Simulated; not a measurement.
BeBr2 built on the 2H-MoS2 prototype, relaxed with r2SCAN+rVV10, was run in a plane-wave code under altered settings. All numbers are computed, without spin polarisation but where a row says otherwise.

```yaml
crystal:
  lattice:
    - [3.43017, 0.00000, 0.00000]
    - [-1.71509, 2.97062, 0.00000]
    - [0.00000, 0.00000, 12.88663]
  atoms:
    - { symbol: Be, position: [0.33333, 0.66667, 0.25000] }
    - { symbol: Be, position: [0.66667, 0.33333, 0.75000] }
    - { symbol: Br, position: [0.66667, 0.33333, 0.36875] }
    - { symbol: Br, position: [0.66667, 0.33333, 0.13125] }
    - { symbol: Br, position: [0.33333, 0.66667, 0.86875] }
    - { symbol: Br, position: [0.33333, 0.66667, 0.63125] }
```

The base run's other keys:
```yaml
kpoints:
  mp_grid: { grid: [6, 6, 2] }
hamiltonian:
  xc: hse06
scf:
  occupations: { method: fixed }
  n_extra_bands: 5
```

It takes 17 iterations with 2575 plane waves at 420 eV and 14 k points, and leaves a mean stress of +0.13 GPa. The gap over this mesh is 3.859 eV.

Outcomes, with energy and stress as changes against the base:
```csv
setting,outcome,ΔF (meV/atom),Δ mean stress (GPa),gap on the mesh (eV),iterations
"PBE hybrid, exx coeff 0.2, omega 0.2078 1/Å",converged,–,+0.2,3.658,14
"PBE hybrid, exx coeff 0.15, unscreened",converged,–,+0.5,3.891,14
scf.occupations: cold 0.001,converged,0.0,0.0,3.859,17
hamiltonian.dispersion: d3bj,converged,-280,-2.0,3.859,17
```
A dash marks a value that wasn't obtained or can't be compared. Stress is positive in compression. The base's mesh is coarse for a hybrid, so its own values aren't converged.

- PBE hybrid, exx coeff 0.2, omega 0.2078 1/Å. That is 20 % exact exchange, screened with ω = 0.2078 1/Å, against HSE06's 25 % screened at 0.208 1/Å. The mean stress moves by +0.2 GPa and the gap on the mesh by -0.201 eV (to 3.658). Totals of different functionals aren't comparable.
- PBE hybrid, exx coeff 0.15, unscreened. That is 15 % exact exchange, at all ranges, against HSE06's 25 % screened at 0.208 1/Å. The mean stress moves by +0.5 GPa and the gap on the mesh by +0.032 eV (to 3.891). Totals of different functionals aren't comparable.
- hamiltonian.dispersion: d3bj. The free energy moves by -280 meV an atom, the mean stress by -2.0 GPa and the gap on the mesh by 0.000 eV (to 3.859). A pairwise correction adds to energy, forces and stress and leaves the bands alone.

Within 1 meV an atom, 0.1 GPa and 0.005 eV of the base stay: scf.occupations: cold 0.001.

Spin-orbit coupling is left out.

The stress of a hybrid is loosely converged in these runs.

The meshes of the hybrids are coarse, so their gaps aren't converged to the digits shown.

Timing: 5 timed runs behind this (inputs of 6 atoms) needed 31 to 36 s of wall time each (median 35 s), on 4 threads (processor not recorded). Of these: HSE06 single point, 35 s. Launch command: `dft run input.yaml --threads 4 --pin off --max-ram 4608MiB --backend cpu --events-out ev --progress --plain --runs-dir out`. The program was a development build.
